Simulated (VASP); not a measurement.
The system is TaO2.

```
Ta O
1.0
     1.52804    0.88222    4.61985
    -1.52804    0.88222    4.61985
     0.00000   -1.76443    4.61985
Ta O
1 2
Cartesian
  0.0000 0.0000 0.0000
  0.0000 0.0000 3.4926
  0.0000 0.0000 10.3669
```

The cell was built by a generator and needn't be a form met in nature.

Base run:

- Program: VASP 6.6.1
- Functional: LDA
- Potentials or basis: VASP PAW LDA potentials, release 64 (Ta_pv, O)
- Cutoff: 520 eV
- k mesh: 7 × 7 × 7
- Occupations: gaussian, width 0.05 eV
- Spin: collinear spin, ferromagnetic start
- Starting moments: [0.5, 0.0, 0.0] μB
- Hubbard terms: Ta d U = 8 eV

Its results: band gap on the k mesh none (metal or under the smearing width); pressure 4.6 GPa; largest force 0.662 eV/Å.

**Question.** After a change of settings the same cell gave: band gap on the k mesh none (metal or under the smearing width); pressure 1.8 GPa; largest force 0.219 eV/Å. Which change was it?
A. spin from collinear spin, ferromagnetic start to no spin polarisation; further incar settings from ALGO = Normal; EDIFF = 1e-07; NBANDS = 22 to ALGO = Normal; EDIFF = 1e-07; NBANDS = 18
B. hubbard terms from Ta d U = 8 eV to Ta d U = 2 eV; further incar settings from ALGO = Normal; EDIFF = 1e-07; NBANDS = 22 to ALGO = Normal; EDIFF = 1e-06
C. further incar settings from ALGO = Normal; EDIFF = 1e-07; NBANDS = 22 to ALGO = Fast; EDIFF = 1e-06

**Answer.** A.

Caveats: an odd number of electrons without spin polarisation forces a metal (some runs); a magnetic or distorted state may lie lower (some runs); U without spin polarisation on a metal has little footing (some runs).

Timing: 6 timed runs behind this (LDA+U single point; inputs of 3 atoms) took 44 s to 2.1 min of wall time each (median 99 s), on one MPI rank of Intel Xeon Platinum 8488C (Sapphire Rapids). Launch command: `mpirun -np 1 vasp_std > vasp.out`. The hosts were shared with other jobs.
